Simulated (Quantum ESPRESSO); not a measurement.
The system is Ti2AlC.

```
CELL_PARAMETERS angstrom
3.04000 0.00000 0.00000
-1.52000 2.63272 0.00000
0.00000 0.00000 13.59000
ATOMIC_POSITIONS crystal
Ti 0.33333 0.66667 0.08400
Ti 0.66667 0.33333 0.91600
Ti 0.66667 0.33333 0.58400
Ti 0.33333 0.66667 0.41600
Al 0.33333 0.66667 0.75000
Al 0.66667 0.33333 0.25000
C 0.00000 0.00000 0.00000
C 0.00000 0.00000 0.50000
```

The cell was built by a generator and needn't be a form met in nature.

Below is the output of Quantum ESPRESSO 7.5 for this cell. Logs are shortened: lines on timing, memory, paths and dates and some standing lists are left out, and cuts for length are marked.

```text
This program is part of the open-source Quantum ESPRESSO suite
     for quantum simulation of materials; please cite
         "P. Giannozzi et al., J. Phys.:Condens. Matter 21 395502 (2009);
         "P. Giannozzi et al., J. Phys.:Condens. Matter 29 465901 (2017);
         "P. Giannozzi et al., J. Chem. Phys. 152 154105 (2020);
     in publications or presentations arising from this work. More details at

     file Al.pbe-n-kjpaw_psl.1.0.0.UPF: wavefunction(s)  3S 3P renormalized
     file C.pbe-n-kjpaw_psl.1.0.0.UPF: wavefunction(s)  2S 2P renormalized

     IMPORTANT: XC functional enforced from input :
     Exchange-correlation= PBESOL
                           (   1   4  10   8   0   0   0)
     Any further DFT definition will be discarded
     Please, verify this is what you really want

     Message from routine setup:
     using ibrav=0 with symmetry is DISCOURAGED, use correct ibrav instead

     K-points division:     npool     =       4
     Subspace diagonalization in iterative solution of the eigenvalue problem:
     a serial algorithm will be used

     G-vector sticks info
     --------------------
     sticks:   dense  smooth     PW     G-vecs:    dense   smooth      PW
     Sum        1003     499    151               114345    40507    6769

     Using Slab Decomposition

     bravais-lattice index     =            0
     lattice parameter (alat)  =       5.7448  a.u.
     unit-cell volume          =     733.9963 (a.u.)^3
     number of atoms/cell      =            8
     number of atomic types    =            3
     number of electrons       =        62.00
     number of Kohn-Sham states=           42
     kinetic-energy cutoff     =      55.0000  Ry
     charge density cutoff     =     440.0000  Ry
     scf convergence threshold =      1.6E-09
     mixing beta               =       0.5000
     number of iterations used =            8  plain     mixing
     energy convergence thresh.=      1.0E-05
     force convergence thresh. =      4.0E-04
[... 329 lines left out ...]
    12.6304  12.6304  13.5935  13.5935  13.6166  13.6166  14.4575  14.4575
    14.4876  14.4876
[... 84 lines left out ...]
   -44.5728 -44.5727 -44.5392 -44.5392 -21.1863 -21.1860 -21.1357 -21.1353
   -20.9100 -20.9094 -20.8371 -20.8371 -20.8266 -20.8259 -20.7119 -20.7119
     1.8553   1.8582   6.5181   6.7326   7.4991   7.8099   8.7958   8.8157
     9.3046   9.3102  10.1008  10.1593  10.4229  10.4924  10.8182  10.8819
    13.4469  13.6063  13.9235  14.0177  14.6137  14.6421  14.6873  14.8250
    14.9862  15.0152

          k =-0.0000-0.5777-0.0000 (  5070 PWs)   bands (ev):

   -44.5659 -44.5658 -44.5389 -44.5389 -21.1966 -21.1961 -21.1575 -21.1567
   -20.9117 -20.9106 -20.8449 -20.8449 -20.8361 -20.8348 -20.7162 -20.7161
     1.9466   1.9516   6.6792   6.8746   8.3766   8.3844   8.7705   8.8694
     8.8725   9.2769   9.2891   9.5219  10.3448  10.3783  10.9610  10.9730
    13.3563  13.8567  14.0009  14.2381  14.6808  14.7157  14.7394  15.1748
    15.2455  15.3886

          k =-0.0000-0.5777 0.0743 (  5088 PWs)   bands (ev):

   -44.5659 -44.5658 -44.5389 -44.5389 -21.1965 -21.1962 -21.1573 -21.1569
   -20.9114 -20.9109 -20.8449 -20.8449 -20.8358 -20.8352 -20.7162 -20.7161
     1.9478   1.9503   6.7230   6.8201   8.3787   8.3826   8.7756   8.7968
     9.0755   9.2799   9.2860   9.3686  10.3613  10.3759  10.9645  10.9706
    13.4921  13.7426  14.0519  14.1685  14.7023  14.7298  14.7808  14.9627
    15.2478  15.4256
[... 210 lines left out ...]
   -44.5457 -44.5457 -44.5457 -44.5457 -21.0866 -21.0866 -21.0859 -21.0859
   -21.0711 -21.0710 -20.8923 -20.8922 -20.8180 -20.8180 -20.8173 -20.8173
     2.1216   2.1216   7.8073   7.8073   7.8672   7.8672   8.8985   8.9903
     9.4831   9.4831   9.9613  10.2853  10.4695  10.4695  10.9843  10.9843
    11.7874  12.3167  13.5487  13.5487  14.1190  14.1190  14.3955  14.6421
    14.6421  14.9445

     the Fermi energy is    11.6514 ev

!    total energy              =    -590.06214481 Ry
     estimated scf accuracy    <          1.9E-12 Ry
     smearing contrib. (-TS)   =       0.00029936 Ry
     internal energy E=F+TS    =    -590.06244417 Ry

     The total energy is F=E-TS. E is the sum of the following terms:
     one-electron contribution =    -308.61519452 Ry
     hartree contribution      =     177.86394039 Ry
     xc contribution           =     -85.87087532 Ry
     ewald contribution        =    -294.10359382 Ry
     one-center paw contrib.   =     -79.33672089 Ry

     convergence has been achieved in  19 iterations

     negative rho (up, down):  3.816E-03 0.000E+00

     Forces acting on atoms (cartesian axes, Ry/au):

     atom    1 type  1   force =     0.00000000   -0.00000000    0.00011241
     atom    2 type  1   force =    -0.00000000    0.00000000   -0.00011241
     atom    3 type  1   force =     0.00000000    0.00000000    0.00011241
     atom    4 type  1   force =    -0.00000000   -0.00000000   -0.00011241
     atom    5 type  2   force =    -0.00000000   -0.00000000    0.00000000
     atom    6 type  2   force =     0.00000000    0.00000000   -0.00000000
     atom    7 type  3   force =    -0.00000000   -0.00000000    0.00000000
     atom    8 type  3   force =     0.00000000    0.00000000    0.00000000

     Total force =     0.000225     Total SCF correction =     0.000005

     Computing stress (Cartesian axis) and pressure

     negative rho (up, down):  3.816E-03 0.000E+00
          total   stress  (Ry/bohr**3)                   (kbar)     P=        0.02
  -0.00000071  -0.00000000  -0.00000000           -0.10       -0.00       -0.00
  -0.00000000  -0.00000071  -0.00000000           -0.00       -0.10       -0.00
  -0.00000000  -0.00000000   0.00000193           -0.00       -0.00        0.28

=------------------------------------------------------------------------------=
   JOB DONE.
=------------------------------------------------------------------------------=
```

**Question.** What input gives this log?

**Answer.** Relaxation of cell and atoms with PBEsol, no spin polarisation. The files as run (others can give the same):

pw.in
```
&CONTROL
  calculation = 'vc-relax'
  prefix = 'pwscf'
  outdir = './tmp'
  pseudo_dir = './pseudo'
  tprnfor = .true.
  tstress = .true.
  disk_io = 'low'
  nstep = 40
  forc_conv_thr = 0.0004
  etot_conv_thr = 1d-05
/
&SYSTEM
  ibrav = 0
  nat = 8
  ntyp = 3
  ecutwfc = 55
  ecutrho = 440
  nbnd = 42
  input_dft = 'pbesol'
  occupations = 'smearing'
  smearing = 'mv'
  degauss = 0.00734986
/
&ELECTRONS
  conv_thr = 1.6d-09
  electron_maxstep = 120
  mixing_beta = 0.5
/
&IONS
  ion_dynamics = 'bfgs'
/
&CELL
  cell_dynamics = 'bfgs'
  press = 0
  press_conv_thr = 0.3
/
ATOMIC_SPECIES
Ti    47.8670 ti_pbe_v1.4.uspp.F.UPF
Al    26.9815 Al.pbe-n-kjpaw_psl.1.0.0.UPF
C     12.0110 C.pbe-n-kjpaw_psl.1.0.0.UPF
CELL_PARAMETERS angstrom
   3.0400000000    0.0000000000    0.0000000000
  -1.5200000000    2.6327172275    0.0000000000
   0.0000000000    0.0000000000   13.5900000000
ATOMIC_POSITIONS crystal
Ti     0.3333333333    0.6666666667    0.0840000000
Ti     0.6666666667    0.3333333333    0.9160000000
Ti     0.6666666667    0.3333333333    0.5840000000
Ti     0.3333333333    0.6666666667    0.4160000000
Al     0.3333333333    0.6666666667    0.7500000000
Al     0.6666666667    0.3333333333    0.2500000000
C      0.0000000000    0.0000000000    0.0000000000
C      0.0000000000    0.0000000000    0.5000000000
K_POINTS automatic
12 12 3 0 0 0
```

Potentials or basis: SSSP 1.3 efficiency PBE.
Run with:
```sh
$ OMP_NUM_THREADS=1 mpirun -n 4 pw.x -nk 4 -in pw.in > pw.out
```

Caveat: the potentials were made for another functional, which shifts forces and pressure.

The PBEsol cell relaxation behind this (8 atoms in its input) took 9 min of wall time on 4 MPI ranks of Intel Xeon Platinum 8259CL (Skylake/Cascade Lake). The host was shared, so the time is rough.
